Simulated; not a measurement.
**What a trial cell of AlTlF₄ relaxes into**

Level of theory: DFT PBE, scalar-relativistic, plane waves, PAW. Cutoff 420 eV, Γ-centred k mesh, Gaussian smearing, no spin polarisation in the final step.

AlTlF₄ was placed on the sites of a reported HoCdCu4 cell (F-43m, No. 216), with Tl in place of Ho, Al in place of Cd, F in place of Cu, at a guessed volume.

```
CELL_PARAMETERS angstrom
0.00000 3.44649 3.44649
3.44649 0.00000 3.44649
3.44649 3.44649 0.00000
ATOMIC_POSITIONS crystal
Al 0.00000 0.00000 0.00000
Tl 0.25000 0.25000 0.25000
F 0.62577 0.12269 0.62577
F 0.62577 0.62577 0.12269
F 0.62577 0.62577 0.62577
F 0.12269 0.62577 0.62577
```

Cell and atoms relax at zero pressure; the relaxation can't lower the symmetry of the start.

Formation energies are uncorrected and refer to the elements' standard structures at the same level (F₂ as a molecule).

(1) What does it relax into?

(2) What are its volume, energy, density and gap?

Results:

(1) It keeps F-43m (No. 216). Conventional cell: a = 6.845 Å. Al is coordinated by 12 F at 2.83 Å and 4 Tl at 2.96 Å; Tl has 12 F at 2.84 Å and 4 Al at 2.96 Å; F has 6 F at 2.38–2.46 Å, 3 Al at 2.83 Å and 3 Tl at 2.84 Å.

```
Al Tl F
1.0
     0.00000    3.42267    3.42267
     3.42267    0.00000    3.42267
     3.42267    3.42267    0.00000
Al Tl F
1 1 4
Direct
  0.00000 0.00000 0.00000
  0.75000 0.75000 0.75000
  0.88169 0.37277 0.37277
  0.37277 0.37277 0.37277
  0.37277 0.88169 0.37277
  0.37277 0.37277 0.88169
```

(2) The volume per atom is 13.37 Å³. The density is 6.36 g/cm³. The energy over the elements is -0.68 eV/atom and the gap on the 10×10×10 mesh is 0 eV (a metal).

The final run used a 10×10×10 mesh on its 6-atom cell and 0.10 eV smearing. For metals, differences of a few meV/atom aren't resolved. Spin–orbit coupling is left out. A structure relaxed within its symmetry needn't be a true minimum. The steps took of the order of 80 core-seconds in all.

Cost: 2 runs of about 1.3 core-minutes in all, on Arm Neoverse V1 (shared hosts).